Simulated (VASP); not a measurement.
A run of VASP 6.6.1 is set up as follows.

File INCAR:

```
ALGO     = Normal         # electronic algorithm
EDIFF    = 1E-6           # SCF threshold, eV
ENCUT    = 520            # plane-wave cutoff, eV
GGA      = PE             # functional
ISIF     = 2              # what is computed and relaxed
ISMEAR   = 1              # smearing method
KPAR     = 2            
LASPH    = True           # aspherical terms in the spheres
LCHARG   = True           # write CHGCAR
LREAL    = False          # projectors in reciprocal space
LVHAR    = True         
LWAVE    = False          # write WAVECAR
NBANDS   = 42             # bands
NELM     = 60             # most SCF steps
PREC     = Accurate       # precision mode
SIGMA    = 0.1            # smearing width, eV
```

Contents of KPOINTS:

```
k-points
0
Gamma
  16 16 5
```

The input POSCAR:

```
Sc                                      
1.0
    3.3185146300      0.0000000000      0.0000000000
   -1.6592573100      2.8739180000      0.0000000000
    0.0000000000      0.0000000000     15.8477430767
  Sc            
     6
Direct
     0.0000000000000000    0.0000000000000000    0.0000000000000000
     0.3333330000000032    0.6666669999999968    0.1666666699999979
     0.6666669999999968    0.3333330000000032    0.3333333300000021
     0.0000000000000000    0.0000000000000000    0.5000000000000000
     0.3333330000000032    0.6666669999999968    0.6666666699999979
     0.6666669999999968    0.3333330000000032    0.8333333300000021
```

Potentials or basis: VASP PAW PBE potentials, release 64 (Sc_sv).

Launch:

```console
$ cat potpaw_PBE.64/Sc_sv/POTCAR > POTCAR
$ mpirun -np 2 vasp_std > vasp.out
```

Problem. Estimate the band gap on the k mesh.

Solution. None (metal or under the smearing width).

Problem. What does it give for the pressure?

Solution. -1.1 GPa.

Stress tensor (GPa, compression positive):
```
-1.59  0.00  0.00
 0.00 -1.59  0.00
 0.00  0.00 -0.04
```

Timing: the PBE single point behind this (6 atoms in its input) needed 9.6 min (wall time) on 2 MPI ranks of AMD EPYC 7R13 (Zen 3). The host was shared with other jobs, which can slow a run.
